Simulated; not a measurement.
What a trial cell of Ta2Sn relaxes into

These are results of DFT PBE, scalar-relativistic, plane waves, PAW, not measurements. Cutoff 420 eV, Γ-centred k mesh, Gaussian smearing, no spin polarisation in the final step.

This is the end of a relaxation of cell and atoms.

```xyz
3
Lattice="3.8351 0.0000 0.0000 0.0000 3.8351 0.0000 0.0000 0.0000 4.5949" Properties=species:S:1:pos:R:3 pbc="T T T"
Ta    0.0000    1.9175    2.2975
Ta    1.9175    0.0000    2.2975
Sn    0.0000    0.0000    0.0000
```

Energies over the elements count from the elements' standard structures at the same level, with no empirical corrections.

Question: What space group does it have?

Answer: P4/mmm (No. 123). Conventional cell: a = 3.835 Å, c = 4.595 Å. Around Ta lie 4 Ta at 2.71 Å and 4 Sn at 2.99 Å; Sn is coordinated by 8 Ta at 2.99 Å.

Question: How far does it lie from the elements in energy?

Answer: 0.63 eV/atom.

Question: Is it a metal?

Answer: Yes, bands cross the Fermi level on the 12×12×10 mesh.

The final run used a 12×12×10 mesh on its 3-atom cell and 0.10 eV smearing. For metals, differences of a few meV/atom aren't resolved. Spin–orbit coupling is left out. The cell came from a trial start, so Ta2Sn may not exist in this structure.

Cost: 3 runs of about 2 core-minutes in all, on Intel Xeon Platinum 8488C (Sapphire Rapids) (shared hosts).